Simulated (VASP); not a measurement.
System: LaS (rock salt type, first atom moved by 0.06 Å along [111]), 2 atoms in the cell.

```xyz
2
Lattice="0.0000 2.9400 2.9400 2.9400 0.0000 2.9400 2.9400 2.9400 0.0000" Properties=species:S:1:pos:R:3 pbc="T T T"
La    0.0346    0.0346    0.0346
S     2.9400    2.9400    2.9400
```

Code and potentials: VASP, La/S, 336 eV. Settings: k-mesh 4×4×4 Γ-centred; Fermi–Dirac smearing of 0.1 eV; no spin polarisation; no spin–orbit coupling. For HSE06: HFSCREEN = 0.208; HFRCUT = 0; PRECFOCK = Normal.

Plain PBE gives:

```yaml
Pressure: 0.06 GPa
```

| atom | Fx (eV/Å) | Fy (eV/Å) | Fz (eV/Å) |
| --- | --- | --- | --- |
| La1 | -0.208 | -0.208 | -0.208 |
| S2 | 0.208 | 0.208 | 0.208 |

**Question.** What changes under HSE06?

**Answer.** The pressure decreases by 1.08 GPa to -1.02 GPa; the forces move by 19 meV/Å (rms):

```json
{"atom": "La1", "Fx (eV/Å)": "-0.219", "Fy (eV/Å)": "-0.219", "Fz (eV/Å)": "-0.219"}
{"atom": "S2", "Fx (eV/Å)": "0.219", "Fy (eV/Å)": "0.219", "Fz (eV/Å)": "0.219"}
```

VASP prints the stress at a fixed plane-wave basis, so it holds the Pulay stress of this cutoff.

The k-mesh is coarse, so these values belong to this mesh and can lie far from the converged ones. Potentials made with PBE were used with another functional (at least in: VASP, La/S, 336 eV (HSE06)).

Of two timed runs behind this (inputs of 2 atoms), the shorter took 8.2 s of wall time and the longer 7.2 min, on one MPI rank (processor not recorded). Launch command: `vasp_std`. The hosts were shared with other jobs, which can slow a run.
